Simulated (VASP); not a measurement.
Crystal: NdS.

```
Nd S
1.0
     1.44807    0.83604    4.62025
    -1.44807    0.83604    4.62025
     0.00000   -1.67209    4.62025
Nd S
1 1
Direct
  0.50000 0.50000 0.50000
  0.00000 0.00000 0.00000
```

The cell comes from a database or a generator and needn't be the stable form of this composition.

Base run:

```yaml
Program: VASP 6.6.1
Functional: PBE
Potentials_or_basis: VASP PAW PBE potentials, release 64 (Nd, S)
Cutoff: 520 eV
k_mesh: 8 × 8 × 8
Occupations: gaussian, width 0.05 eV
Spin: collinear spin, ferromagnetic start
Starting_moments: "[3.0, 0.0] μB"
Hubbard_terms: Nd f U = 2 eV
```

Its results: pressure 30.5 GPa; site moments Nd +3.26; S -0.07 μB.

**Question.** The run is repeated on the same cell with these changes: further incar settings from ALGO = Normal; EDIFF = 1e-07; NBANDS = 21 to ALGO = Normal; EDIFF = 1e-07; fixed moment from none to 1 μB. What comes out?

**Answer.** Pressure 29.0 GPa; site moments Nd +1.69; S -0.36 μB.

Caveats: the magnetic or orbital state may not be the lowest; the pressure on the cell as given is tens of GPa; the moment is held away from its start (some runs); the total moment is fixed, so each spin has its own Fermi level (some runs).

Of two timed runs behind this (PBE+U single point; inputs of 2 atoms), the shorter needed 5.4 min of wall time and the longer 5.5 min, on one MPI rank of AMD EPYC 9R45 (Zen 5). Launch command: `mpirun -np 1 vasp_std > vasp.out`. The hosts were shared, so the times are rough.
